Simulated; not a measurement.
The elements of this relaxed trial crystal are hidden behind letters.

```
lattice vectors (Å)
   4.8972    0.0000    0.0000
   0.0000    4.8972    0.0000
   0.0000    0.0000    4.8972
fractional positions
X 0.0000 0.5000 0.0000
X 0.0000 0.0000 0.5000
X 0.5000 0.0000 0.0000
Z 0.5000 0.5000 0.5000
Q 0.5000 0.0000 0.5000
Q 0.5000 0.5000 0.0000
Q 0.0000 0.5000 0.5000
```

These are results of DFT PBE, scalar-relativistic, plane waves, PAW, not measurements. Cutoff 420 eV, Γ-centred 6×6×6 mesh (7-atom cell), Gaussian smearing of 0.02 eV, no spin polarisation.

```
Space group                              : Pm-3m (No. 221)
Conventional cell                        : a = 4.897 Å
Volume per atom                          : 16.78 Å³
Density                                  : 3.62 g/cm³
Formation energy                         : −2.023 eV/atom
Gap on the 6×6×6 mesh of the 7-atom cell : 1.02 eV
```

Energies are uncorrected and count from the elements' standard states at the same level.

Question: X is an s-block element of period 3, Z is a lanthanide and Q is a p-block element of period 2. Which elements are they?

Answer: X = Na, Z = La, Q = O, so the formula is Na3LaO3. Density times volume gives a mean mass of 3.62 × 16.78/1.6605 = 36.6 u per atom, and this set has 36.6 u. Around Na lie 4 O at 2.45 Å, 4 La at 3.46 Å and 8 Na at 3.46 Å; La is surrounded by 6 O at 2.45 Å and 12 Na at 3.46 Å; O is surrounded by 2 La at 2.45 Å and 4 Na at 2.45 Å. Other sets within the hints have nearly the same mass, so mass alone doesn't settle it; this one was computed.

Kohn–Sham gaps at this level usually fall short of measured ones. A later test with randomly moved atoms came back to the same energy, though modes that don't fit the test's cell weren't probed.

Of two of the runs behind this (PBE cell relaxation; inputs of 7 atoms), the shorter took 33 s of wall time and the longer 34 s, on one thread of Intel Xeon at 2.7 GHz. Launch command: `dft run input.yaml --threads 1 --pin off --max-ram 2560MiB --backend cpu --events-out ev --progress --plain --runs-dir out`. The hosts were shared with other jobs. The program was a development build.
